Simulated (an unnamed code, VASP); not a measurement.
One calculation of Nb2C, two programs

```
Nb C
1.0
     3.03742    0.00000    0.00000
    -1.51871    2.68416    0.00000
     0.00000    0.00000   30.00000
Nb C
2 1
Direct
  0.33186 0.66371 0.53999
  0.66814 0.33629 0.46001
  0.00000 0.00000 0.50000
```

Change from the starting cell: strain along x -0.020, atoms relaxed.

Alike in both runs: functional PBE; dispersion D3(BJ); k mesh 15 × 15 × 1; occupations gaussian, width 0.1 eV; no spin polarisation.

The unnamed code relaxed the structure, and its values are those at the end. VASP's run is a single point on that final structure, the one shown.

|  | VASP | unnamed code |
| --- | --- | --- |
| version | VASP 6.6.1 | unnamed code |
| potentials or method | VASP PAW PBE potentials, release 64 (Nb_sv, C) | scalar-relativistic, plane waves, PAW |
| plane-wave cutoff (eV) | 520 | 420 |
| valence electrons in the cell | 30 | 30 |

The unnamed code gave:

- gap on the k mesh at the Fermi level (eV): none
- rms of the force components (eV/Å): 0.000

Q: Which values does VASP return?

A: gap on the k mesh at the Fermi level (eV): none; rms of the force components (eV/Å): 0.013.

A gap of «none» marks a metal or a gap that the smearing closes. With one functional, cell and mesh, what is left measures potentials, basis and numerics. The unnamed code warned: «stress_scf_threshold_loose».
